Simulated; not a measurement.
YbSi2Ni: input and output

Input file of the program:

```yaml
crystal:
  lattice:
    - [3.92534252, 0.0, 0.0]
    - [1.96267176, -8.15108981, 0.0]
    - [0.0, 0.0, -3.84210954]
  atoms:
    - { symbol: Yb, position: [0.1044, 0.7912, 0.75] }
    - { symbol: Yb, position: [0.8956, 0.2088, 0.25] }
    - { symbol: Ni, position: [0.7509, 0.4982, 0.75] }
    - { symbol: Ni, position: [0.2491, 0.5018, 0.25] }
    - { symbol: Si, position: [0.4646, 0.0708, 0.75] }
    - { symbol: Si, position: [0.5354, 0.9292, 0.25] }
    - { symbol: Si, position: [0.3195, 0.361, 0.75] }
    - { symbol: Si, position: [0.6805, 0.639, 0.25] }
  symmetry: { detect: false, time_reversal: true }
kpoints:
  mp_grid: { grid: [5, 5, 5], shift: [0, 0, 0] }
  band_path:
    path:
      - [0.0, 0.0, 0.0]
      - [0.0, -0.5, 0.0]
      - [0.47101096, -0.26449452, 0.0]
      - [0.52898904, 0.26449452, 0.0]
      - [0.0, 0.0, 0.0]
      - [0.0, 0.0, -0.5]
      - [0.52898904, 0.26449452, -0.5]
      - [0.47101096, -0.26449452, -0.5]
      - [0.0, -0.5, -0.5]
      - [0.0, -0.5, 0.0]
      - [0.0, 0.0, 0.0]
    npoints: 6
magnetization:
  spin_polarized: true
scf:
  occupations: { method: fermi_dirac }
  lower_state_search: "off"
  max_iter: 200
hamiltonian:
  pseudopotentials: { kind: paw }
  xc: pbe
  hubbard:
    projectors: all-electron-ortho-atomic
    sites:
      - { species: Ni, l: d, u_eff: 1.58 }
      - { species: Yb, l: f, u_eff: 5.09 }
basis:
  ecutwfc: 420
  fft_grid_basis: typed
output:
  forces: true
  stress: true
  eigenvalues: true
  bader: true
  populations: true
  elf: true
  write_potential: true
  volumetric_format: npy
  dos:
    e_range: [-12, 8]
    de: 0.05
    projected: { site_lists: { Ni: [Ni], Si: [Si], Yb: [Yb] } }
checkpoint:
  read: saved_state
```

The run starts from an earlier solution of this cell. The state carries no moments; the state need not be the lowest.

Output (shortened):

```
SCF iter   1: F=—  Δρ=2.14e-3  dr2=1.89e-2  dr2_m=4.38e-14  M=-0.000 μB ∫|m|=0.000 μB
SCF iter   2: F=—  Δρ=1.87e-3  dr2=1.34e-2  dr2_m=2.43e-14  M=-0.000 μB ∫|m|=0.000 μB
SCF iter   3: F=—  Δρ=5.89e-4  dr2=7.50e-4  dr2_m=3.70e-14  M=-0.000 μB ∫|m|=0.000 μB
SCF iter   4: F=—  Δρ=3.55e-4  dr2=3.77e-4  dr2_m=9.32e-15  M=-0.000 μB ∫|m|=0.000 μB
SCF iter   5: F=—  Δρ=8.31e-5  dr2=4.82e-5  dr2_m=4.47e-14  M=-0.000 μB ∫|m|=0.000 μB
SCF iter   6: F=—  Δρ=4.86e-5  dr2=1.05e-5  dr2_m=2.44e-14  M=0.000 μB ∫|m|=0.000 μB
SCF iter   7: F=—  Δρ=6.78e-5  dr2=2.01e-5  dr2_m=1.53e-14  M=0.000 μB ∫|m|=0.000 μB
SCF iter   8: F=—  Δρ=5.16e-5  dr2=1.18e-5  dr2_m=9.22e-15  M=0.000 μB ∫|m|=0.000 μB
SCF iter   9: F=—  Δρ=1.30e-5  dr2=9.32e-7  dr2_m=1.50e-14  M=0.000 μB ∫|m|=0.000 μB
SCF iter  10: F=—  Δρ=1.14e-5  dr2=6.49e-7  dr2_m=1.58e-14  M=0.000 μB ∫|m|=0.000 μB
SCF iter  11: F=-41815.0528 eV  Δρ=3.89e-6  dr2=6.44e-8  dr2_m=6.19e-15  M=0.000 μB ∫|m|=0.000 μB
Magnetization: 0.0000 μB (50.0000 up, 50.0000 down)
Absolute magnetization: 0.0000 μB (∫|ρ↑−ρ↓|, with the PAW one-centre terms)
Spin contamination: 0.0000 ħ² per cell (⟨S²⟩ above its minimum at these occupations)
Per-site moments (μB) at R_I (Å): [(1.273e-10, 1.2242), (-1.794e-10, 1.2242), (6.379e-9, 0.9231), (4.805e-10, 0.9231), (-2.646e-9, 0.9245), (2.038e-11, 0.9245), (1.676e-9, 0.9231), (4.191e-9, 0.9231)]
Free energy (F): -41815.0528 eV
Harris-Foulkes:  -41815.0528 eV  (|F-HF|=6.73e-8)
Internal energy: -41814.9144 eV  (E = F + TS)
E sigma→0 (E₀):  -41814.9836 eV
Entropy (-TS):   -0.1384 eV (-17.295 meV/atom)
Fermi energy:    14.1513 eV
--- Per-component energies (eV) ---
  E_band       = -417.1064
  E_kinetic    = 1468.8602
  E_local      = -22600.6035  (includes V_loc(G=0)·N_el)
  E_nonlocal   = 2477.2144
  E_hartree    = 9993.4546
  E_xc         = -730.7765
  E_vxc        = -831.0131  (∫ρ·V_xc dr)
  E_hubbard    = 2.3209  (on-site DFT+U / exact-exchange correction)
  E_vhub       = -79.9023  (the Hubbard potential's part of the band-sum identity)
  E_paw        = -20024.4940  (= ΣΔE_a)
  E_vpaw       = -838.5603  (= ΣTr[D̂ρ^β])
  E_aug_tail   = 0.0011  (compensation charges beyond the density's cutoff)
  E_ewald      = -12400.8916
  E_smearing   = -0.1384  (= −TS)
--- Forces (eV/Å), atoms counted from 1 ---
  atom   1  Yb     0.0000    -0.0395     0.0000
  atom   2  Yb     0.0000     0.0395     0.0000
  atom   3  Ni     0.0000    -0.1837     0.0000
  atom   4  Ni     0.0000     0.1837     0.0000
  atom   5  Si     0.0000    -0.8046     0.0000
  atom   6  Si     0.0000     0.8046     0.0000
  atom   7  Si     0.0000     0.3873     0.0000
  atom   8  Si     0.0000    -0.3873     0.0000
--- Stress (GPa, compression-positive) ---
        9.0439       0.0000       0.0000
        0.0000      10.3308       0.0000
        0.0000       0.0000      11.9296
  P = ⅓ Tr σ = 10.4348 GPa (104.348 kbar)
--- Löwdin populations: 8 sites ---
  site symbol       q [e]    m [muB]
     0     Yb     24.3474     0.0000
     1     Yb     24.3474     0.0000
     2     Ni     17.4573     0.0000
     3     Ni     17.4574     0.0000
     4     Si      3.8445     0.0000
     5     Si      3.8445     0.0000
     6     Si      4.0650     0.0000
     7     Si      4.0650     0.0000
  spilling = 0.0057 (of n_electrons = 100.0000)
```

Origin: a known structure type with other elements, at an estimated volume, so it need not be a known compound. Caveats: the k mesh is coarse if the cell is a metal.

Run time: the run behind this (8 atoms in its input) took 6.6 min on one thread (processor not recorded). The program was a development build.
